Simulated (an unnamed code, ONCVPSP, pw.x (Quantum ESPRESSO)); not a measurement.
## What a changed setting does to a pw.x run (fcc Al)

Potential: optimised norm-conserving Vanderbilt (ONCV), ONCVPSP 4.0.1, PBE; core [Ne], reference 3s2 3p1; waves: 3s: rc 1.90 bohr, ncon 3, nbas 5, qcut 2.9 1/bohr, 1 projector; 3p: rc 1.90 bohr, ncon 3, nbas 7, qcut 3.4 1/bohr, 1 projector; d scattering state at 0.09 Ha: rc 1.45 bohr, ncon 4, nbas 9, qcut 7.1 1/bohr, 2 projectors, debl 1.4 Ha; local part: polynomial inside 1.30 bohr (lpopt 4, dvloc0 0 Ha); core correction: Teter function, fcfact 2.75, rcfact 1.2.

The reference run (k-mesh 14³, cutoffs 50/200 Ry, Fermi–Dirac 0.01 Ry, mixing_beta 0.4, conv_thr 1e-9, no spin) gives -0.07 GPa at 16.527 Å³/atom, where all-electron LAPW gives -0.17 GPa. This run, with its own iteration cap, changes electron_maxstep to 2, a wrong or extreme entry chosen on purpose.

```
&control
  calculation='scf', prefix='x', pseudo_dir='./', outdir='./tmp', tstress=.true., disk_io='none'
/
&system
  ibrav=0, nat=1, ntyp=1, ecutwfc=50, ecutrho=200, nbnd=8,
  occupations='smearing', smearing='fd', degauss=0.01
/
&electrons
  conv_thr=1e-09, mixing_beta=0.4, electron_maxstep=2
/
ATOMIC_SPECIES
Al 1.0 Al.UPF
CELL_PARAMETERS angstrom
  0.00000000 2.02172157 2.02172157
  2.02172157 0.00000000 2.02172157
  2.02172157 2.02172157 0.00000000
ATOMIC_POSITIONS crystal
Al 0.0000 0.0000 0.0000
K_POINTS automatic
14 14 14 0 0 0
```

```bash
pw.x < Al.scf.in > Al.scf.out
```

How does the run end?

It does not reach self-consistency within its iteration cap.

```
Message from routine setup:
     using ibrav=0 with symmetry is DISCOURAGED, use correct ibrav instead
     lattice parameter (alat)  =       5.4030  a.u.
     unit-cell volume          =     111.5297 (a.u.)^3
     number of electrons       =         3.00
     number of Kohn-Sham states=            8
     kinetic-energy cutoff     =      50.0000  Ry
     charge density cutoff     =     200.0000  Ry
     scf convergence threshold =      1.0E-09
     Exchange-correlation= PBE
     number of k points=   104  Fermi-Dirac smearing, width (Ry)=  0.0100
     iteration #  1     ecut=    50.00 Ry     beta= 0.40
     total energy              =      -4.33194670 Ry
     estimated scf accuracy    <       0.00629501 Ry
     iteration #  2     ecut=    50.00 Ry     beta= 0.40
     total energy              =      -4.33132428 Ry
     estimated scf accuracy    <       0.00207417 Ry
     convergence NOT achieved after   2 iterations: stopping
     Message from routine punch:
     Nothing written, as per user request (disk_io='none')
```

The run took about 5.2 s on one core of a shared host (Intel(R) Xeon(R) Processor @ 2.60GHz, 24 threads, 32 GiB, load 11).

Quantum ESPRESSO was version 7.5.
